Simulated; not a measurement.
**Relaxing P₂W in the fluorite type**

First guess:

```xyz
3
Lattice="0.0000 2.8514 2.8514 2.8514 0.0000 2.8514 2.8514 2.8514 0.0000" Properties=species:S:1:pos:R:3 pbc="T T T"
W     0.0000    0.0000    0.0000
P     1.4257    1.4257    1.4257
P     4.2771    4.2771    4.2771
```

Level of theory: DFT, PBE, PAW with the program's default frozen-core files, scalar-relativistic.

Cell and atoms relax within the symmetry of the start on a 12×12×12 k mesh with 0.03 eV Fermi–Dirac smearing.

The start is built from a prototype, known or not as a phase of this compound; the cutoff is 420 eV.

No spin–orbit coupling, which matters for the heavy atoms here.

Problem. What is the pressure of the first guess?

Solution. 14.95 GPa.

Problem. What does it relax to?

Solution. a = 5.862 Å, b = 5.862 Å, c = 5.862 Å, α = 90.00°, β = 90.00°, γ = 90.00° (conventional cell), 16.79 Å³ per atom:
```xyz
3
Lattice="0.0000 2.9311 2.9311 2.9311 0.0000 2.9311 2.9311 2.9311 0.0000" Properties=species:S:1:pos:R:3 pbc="T T T"
W     0.0000    0.0000    0.0000
P     1.4656    1.4656    1.4656
P     4.3967    4.3967    4.3967
```

Problem. How much energy does the relaxation release?

Solution. 58 meV/atom.

Run time: the run behind this (3 atoms in its input) took 14 s on one thread (processor not recorded). The program was a development build.
